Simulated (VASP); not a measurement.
ZnF: relaxation of cell and atoms with PBE

ZnF:

```
CELL_PARAMETERS angstrom
3.12550 0.00000 0.00000
0.00000 3.12550 0.00000
0.00000 0.00000 5.49799
ATOMIC_POSITIONS crystal
Zn 0.00000 0.50000 0.00000
Zn 0.50000 0.00000 0.50000
F 0.50000 0.50000 0.25000
F 0.50000 0.50000 0.75000
```

The cell was built by a generator and needn't be a form met in nature.

The cell isn't the ideal one: species swapped into the PdO type (P4_2/mmc, No. 131).

```yaml
Program: VASP 6.6.1
Task: relaxation of cell and atoms
Functional: PBE
Potentials_or_basis: VASP PAW PBE potentials, release 64 (Zn, F)
Cutoff: 600 eV
k_mesh: 6 × 6 × 4
Occupations: gaussian, width 0.1 eV
Spin: no spin polarisation
Dipole_correction: no
Further_INCAR_settings: ALGO = Normal; EDIFF = 1e-07; IBRION = 2; EDIFFG = -0.04; NSW = 90; ISIF = 3
```

```yaml
Relaxed_volume: 16.22 Å³/atom
Relaxed_cell: a = 3.321 Å, b = 3.321 Å, c = 5.883 Å, α = 90.00°, β = 90.00°, γ = 90.00°
Space_group_after_relaxing_to_0.05_Å: P4_2/mmc (No. 131)
Energy_gained_by_relaxing: 104.3 meV/atom
Ionic_steps: 4
Pressure_after_relaxing: 0.0 GPa
Band_gap_on_the_k_mesh: none (metal or under the smearing width)
```

Stress tensor (GPa, compression positive):
```
-0.24  0.00  0.00
 0.00 -0.24  0.00
 0.00  0.00  0.35
```

Step by step:
```tsv
step	energy change (eV)	largest force (eV/Å)	pressure (GPa)	volume (Å³)
1	0.0000	0.0000	13.94	53.71
2	-0.4106	0.0000	1.42	63.31
3	-0.4159	0.0000	-0.55	65.51
4	-0.4171	0.0000	-0.05	64.90
```

Final structure:
```
Zn F
1.0
     3.32140    0.00000    0.00000
     0.00000    3.32140    0.00000
     0.00000    0.00000    5.88304
Zn F
2 2
Direct
  0.00000 0.50000 0.00000
  0.50000 0.00000 0.50000
  0.50000 0.50000 0.25000
  0.50000 0.50000 0.75000
```

Levels at points of the mesh, in eV from the Fermi level:
| k point | band 15 | band 16 | band 17 | band 18 | band 19 | band 20 | band 21 | band 22 | band 23 |
| --- | --- | --- | --- | --- | --- | --- | --- | --- | --- |
| (0.00, 0.00, 0.00) | -6.14 | -5.86 | -4.77 | -4.77 | -4.04 | 0.67 | 1.92 | 8.68 | 8.76 |
| (0.50, 0.00, 0.00) | -6.31 | -5.78 | -5.06 | -4.81 | -0.06 | 0.06 | 0.84 | 5.21 | 5.57 |
| (0.50, 0.50, 0.00) | -6.55 | -6.14 | -6.14 | -4.57 | 0.25 | 2.49 | 2.49 | 3.42 | 5.42 |
| (0.00, 0.00, 0.50) | -5.82 | -5.82 | -4.96 | -4.96 | -2.06 | -2.06 | 5.71 | 5.71 | 8.71 |
| (0.50, 0.00, 0.50) | -6.54 | -5.92 | -5.58 | -4.78 | -0.03 | 0.79 | 1.00 | 3.18 | 7.17 |
| (0.50, 0.50, 0.50) | -6.25 | -6.25 | -5.66 | -5.66 | 1.38 | 1.38 | 2.52 | 2.52 | 6.78 |

Wall time 110 s on 1 thread of Intel(R) Xeon(R) Platinum 8375C CPU @ 2.90GHz (Ice Lake), with other jobs on the host, peak memory 0.21 GiB.

Caveat: the volume moved by over 15 % at a fixed basis, so the end points are rough.
